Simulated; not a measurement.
# GdIn (CsCl type): zero-pressure volume and bulk modulus with r²SCAN + rVV10

An exercise on one series of results from a longer session: the logs are not shown, and one member is left open.

Computed with an electronic-structure code (DFT r²SCAN + rVV10 with U = 4 eV on Gd 4f, scalar-relativistic, plane waves, PAW, unless a step's input says otherwise).

2 further runs of the same task are left out: 1 that didn't finish, 1 set aside as unsound or not needed.

### The starting structure

Symmetry: Pm-3m, No. 221, cubic system. Conventional cell: a = 3.830 Å, b = 3.830 Å, c = 3.830 Å, α = 90.00°, β = 90.00°, γ = 90.00°. Gd (site symmetry m-3m) is surrounded by 8 In at 3.32 Å. In (site symmetry m-3m) has 8 Gd at 3.32 Å as nearest neighbours.

Coordinates:

```cif
data_structure
_symmetry_space_group_name_H-M 'P 1'
_symmetry_Int_Tables_number 1
_cell_length_a 3.8300
_cell_length_b 3.8300
_cell_length_c 3.8300
_cell_angle_alpha 90.000
_cell_angle_beta 90.000
_cell_angle_gamma 90.000
_cell_volume 56.18
loop_
_atom_site_label
_atom_site_type_symbol
_atom_site_fract_x
_atom_site_fract_y
_atom_site_fract_z
_atom_site_occupancy
Gd1 Gd 0.00000 0.00000 0.00000 1
In1 In 0.50000 0.50000 0.50000 1
```

An earlier run on this cell at PBE+U (U_eff = 6 eV on Gd 4f) gave -0.67 GPa at 28.091 Å³/atom (8×8×8 mesh), a metal on this mesh, moments in the atoms' spheres Gd 7.24 μB.

The first run:

Input file input.yaml:

```yaml
crystal:
  lattice:
    - [3.829998023, 0.0, 0.0]
    - [0.0, 3.829998023, 0.0]
    - [0.0, 0.0, 3.829998023]
  atoms:
    - { symbol: Gd, position: [0.0, 0.0, 0.0], spin: 7.96 }
    - { symbol: In, position: [0.5, 0.5, 0.5] }
basis:
  ecutwfc: 500
  ecutrho_ratio: 4
kpoints:
  mp_grid: { grid: [8, 8, 8] }
hamiltonian:
  xc: r2scan
  dispersion: rvv10
  hubbard: { sites: [{ species: Gd, l: f, u_eff: 4.0 }] }
scf:
  occupations: { method: gaussian, width: 0.05 }
  lower_state_search: "off"
output:
  forces: true
  stress: true
  eigenvalues: true
  populations: true
  hubbard: { sites: [{ species: Gd, l: f }] }
magnetization:
  spin_polarized: true
checkpoint:
  read: start.run
  write: ck
  compress: false
  write_wavefunctions: false
  write_every: 100000
```

start.run holds the state of a PBE+U run on this cell.

Launch:

```
dft run input.yaml --threads 4 --pin off --max-ram 6144MiB --backend cpu --events-out ev --progress --plain --runs-dir out
```

Steps of the session up to this table: At the given cell; Stepping to 27.670 Å³/atom; Stepping to 27.022 Å³/atom; Volume × 0.98 of the new zero; Volume × 1.02 of the new zero; Volume × 0.96 of the new zero; Volume × 1.04 of the new zero.

One of the session's tables, all rows but one given; the rest of the session is left out.

It belongs to the step «Energy and pressure against volume». 

```
volume (Å³/atom)  energy (meV/atom)  pressure (GPa)
          25.941               8.56            2.63
          26.482                  ?               ?
          27.022               0.00           -0.02
          27.563               2.03           -1.20
          28.103               7.90           -2.27
```

Estimate the missing values for volume (Å³/atom) = 26.482.

Worked estimate for «energy (meV/atom)». A straight line through the neighbours (25.941, 8.56) and (27.022, 0.00) gives 8.56 + (0.00 − 8.56) × (26.482 − 25.941) / (27.022 − 25.941) = 4.28; a parabola fitted to 3 rows on both sides gives 2.17.

The run gave: energy (meV/atom): 2.08; pressure (GPa): 1.24. In «energy (meV/atom)» the line misses by +2.20 and the parabola by +0.09.

Limits of these values: Warnings in the runs' records: filled band counts differ across k points, stability check not made.

Timing: 8 of the runs behind this (inputs of 2 atoms) took 4.7 to 25 s of wall time each (median 22 s), on 4 threads of Intel Xeon Platinum 8259CL (Skylake/Cascade Lake). For example: PBE+U single point, 4.7 s. The hosts were shared with other jobs. The program was a development build.
